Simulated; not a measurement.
Consider a crystal of MgS in space group P6_3mc (No. 186), with Mg on 2b and 2a; S on 2b and 2a. The cell of MgS is invented: sheets of the CuS type stacked in turn (elements of the layers in order: MgS (CuS type), MgS (CuS type)). A sheet's type names the database crystal that the layer was cut from.

The calculation used DFT PBE+D3(BJ), scalar-relativistic, plane waves, PAW. Cutoff 420 eV, Γ-centred mesh, Gaussian smearing, no spin polarisation.

Formation energies are uncorrected and refer to the elements' standard structures at the same level.

Problem. Give the relaxed lattice parameters and positions.

Solution.

Space group P6_3mc (No. 186). a = 3.991 Å, b = 3.991 Å, c = 12.912 Å, α = 90.00°, β = 90.00°, γ = 120.00°
| atom | site | symmetry | x | y | z |
| --- | --- | --- | --- | --- | --- |
| Mg | 2b | 3m. | 0.6667 | 0.3333 | 0.0382 |
| Mg | 2a | 3m. | 0.0000 | 0.0000 | 0.2873 |
| S | 2b | 3m. | 0.6667 | 0.3333 | 0.2269 |
| S | 2a | 3m. | 0.0000 | 0.0000 | 0.9765 |

Mg on its first site is surrounded by 4 S at 2.44 Å; Mg on its second site has 4 S at 2.43–2.44 Å; S on its first site has 4 Mg at 2.43–2.44 Å; S on its second site has 4 Mg at 2.44 Å. Another local minimum with the same sites may exist.

Problem. Where does its energy lie, and is it a metal?

Solution. The formation energy is −1.460 eV/atom. The gap on the 6×6×2 mesh of the 8-atom cell is 3.56 eV. A negative formation energy is needed for stability but isn't enough: competing phases decide.

The last run used Gaussian smearing of 0.02 eV. Kohn–Sham gaps at this level usually fall short of measured ones. A later test with randomly moved atoms came back to the same energy, though modes that don't fit the test's cell weren't probed.

Wall times with 8 atoms in the input, where recorded: PBE+D3(BJ) single point, 14 s; PBE+D3(BJ) cell relaxation (2 runs), 34 s to 3.7 min each. They ran on one thread of Intel Xeon at 2.5 GHz (Skylake/Cascade Lake). Launch command: `dft run input.yaml --threads 1 --pin off --max-ram 2560MiB --backend cpu --events-out ev --progress --plain --runs-dir out`. This isn't a like-for-like benchmark. The hosts were shared, and the program was a development build.
